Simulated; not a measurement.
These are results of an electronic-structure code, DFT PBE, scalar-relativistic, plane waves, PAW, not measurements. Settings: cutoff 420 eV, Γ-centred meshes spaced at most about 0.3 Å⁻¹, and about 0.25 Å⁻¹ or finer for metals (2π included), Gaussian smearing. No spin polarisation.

All energies are static (0 K, no zero-point motion).

Two relaxed structures of Ca4AlO:

A.

Space group F-43m (No. 216). a = 9.085 Å, b = 9.085 Å, c = 9.085 Å, α = 90.00°, β = 90.00°, γ = 90.00°
| atom | site | symmetry | x | y | z |
| --- | --- | --- | --- | --- | --- |
| Ca | 16e | .3m | 0.6254 | 0.1254 | 0.8746 |
| Al | 4a | -43m | 0.0000 | 0.0000 | 0.0000 |
| O | 4d | -43m | 0.2500 | 0.2500 | 0.7500 |

B.

Space group I422 (No. 97). a = 6.953 Å, b = 6.953 Å, c = 6.846 Å, α = 90.00°, β = 90.00°, γ = 90.00°
```
atom  site  symmetry       x       y       z
  Ca    8j       ..2  0.6924  0.1924  0.2500
  Al    2b       422  0.0000  0.0000  0.5000
   O    2a       422  0.0000  0.0000  0.0000
```

**Question.** Which is lower in energy, and by how much?

**Answer.** B is lower, by 1.00 eV/atom. A has space group F-43m (No. 216), 31.2 Å³/atom and no gap on its mesh; B has space group I422 (No. 97), 27.6 Å³/atom and no gap. Counting Al or Ca atoms around O (for each partner element, those within 1.25 times its shortest distance or 1.15 times the sum of covalent radii, where it is the nearest in units of that sum or under 1.3; the shortest distance is added where it exceeds 1.18 times the sum of covalent radii), A has O 12 from 3.8 Å and B has O 8 from 3.0 Å. The denser one is the lower, and pressure would at first widen the difference. Both come from invented guesses. The lowest form computed isn't among them: it has space group P4/mmm (No. 123), 30.6 Å³/atom and lies 232 meV/atom below the best shown.

O stands nearly free of neighbours here, and without spin polarisation the energy of such atoms comes out too high. A magnetic state wasn't ruled out in cells without spin, among them F-43m, I422. Cells relaxed within their symmetry can be saddle points. Some candidate types were left out of the draw beforehand, so a known form may be missing.
